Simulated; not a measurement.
Method: DFT PBE, scalar-relativistic, plane waves, PAW. All cells share a 420 eV cutoff and Γ-centred k meshes spaced at most about 0.3 Å⁻¹ (about 0.25 or finer for metals, 2π included). No spin polarisation.

All energies are static (0 K, no zero-point motion).

Compare these two cells of In2Ga3N5, each relaxed at this level.

A.

Space group I4/mmm (No. 139). a = 3.174 Å, b = 3.174 Å, c = 22.297 Å, α = 90.00°, β = 90.00°, γ = 90.00°
```json
{"atom": "In", "site": "4e", "symmetry": "4mm", "x": "0.0000", "y": "0.0000", "z": "0.3978"}
{"atom": "Ga", "site": "4e", "symmetry": "4mm", "x": "0.5000", "y": "0.5000", "z": "0.2961"}
{"atom": "Ga", "site": "2a", "symmetry": "4/mmm", "x": "0.0000", "y": "0.0000", "z": "0.0000"}
{"atom": "N", "site": "4e", "symmetry": "4mm", "x": "0.5000", "y": "0.5000", "z": "0.2051"}
{"atom": "N", "site": "4e", "symmetry": "4mm", "x": "0.5000", "y": "0.5000", "z": "0.3980"}
{"atom": "N", "site": "2b", "symmetry": "4/mmm", "x": "0.5000", "y": "0.5000", "z": "0.0000"}
```

B.

Space group R-3m:H (No. 166). a = 3.144 Å, b = 3.144 Å, c = 38.691 Å, α = 90.00°, β = 90.00°, γ = 120.00°
```json
{"atom": "In", "site": "6c", "symmetry": "3m", "x": "0.0000", "y": "0.0000", "z": "0.9009"}
{"atom": "Ga", "site": "6c", "symmetry": "3m", "x": "0.3333", "y": "0.6667", "z": "0.9685"}
{"atom": "Ga", "site": "3b", "symmetry": "-3m", "x": "0.6667", "y": "0.3333", "z": "0.8333"}
{"atom": "N", "site": "3a", "symmetry": "-3m", "x": "0.0000", "y": "0.0000", "z": "0.0000"}
{"atom": "N", "site": "6c", "symmetry": "3m", "x": "0.6667", "y": "0.3333", "z": "0.9380"}
{"atom": "N", "site": "6c", "symmetry": "3m", "x": "0.3333", "y": "0.6667", "z": "0.8639"}
```

Task: Which form is favoured at zero pressure, and by what margin per atom?

Result: B is lower, by 36 meV/atom. A has In and Ga ordered on rock salt sites, space group I4/mmm (No. 139), 11.2 Å³/atom and no gap on its mesh; B has In and Ga ordered on rock salt sites, space group R-3m (No. 166), 11.0 Å³/atom and a gap of 0.35 eV. Counting N atoms around Ga and In (those within 1.25 times the shortest such distance or 1.15 times the sum of covalent radii, 1.27 where that leaves under three; a plus sign parts nearer from farther groups; a slash parts the counts of unlike sites), A has In 6, Ga 1+5/6 and B has In 6, Ga 6. Even the lower one lies +0.21 eV/atom against the reference forms of the elements (uncorrected), so neither is stable at this level. In A, around In lie 6 N at 2.24–2.29 Å; Ga on a site of symmetry 4mm is surrounded by 1 N at 2.03 Å and 5 N at 2.24–2.27 Å; N on a site of symmetry 4mm is surrounded by 1 Ga at 2.03 Å, 4 Ga at 2.24 Å and 1 In at 2.29 Å; 3 more sites not described. In B, In is surrounded by 6 N at 2.31 Å; around Ga on a site of symmetry 3m lie 6 N at 2.17–2.19 Å; around N on a site of symmetry -3m lie 6 Ga at 2.19 Å; 3 more sites not described. Both come from invented guesses.

Kohn–Sham gaps at this level usually fall short of measured ones. The zero gap of I4/mmm may come from the functional, which often closes small gaps. Cells relaxed within their symmetry can be saddle points.
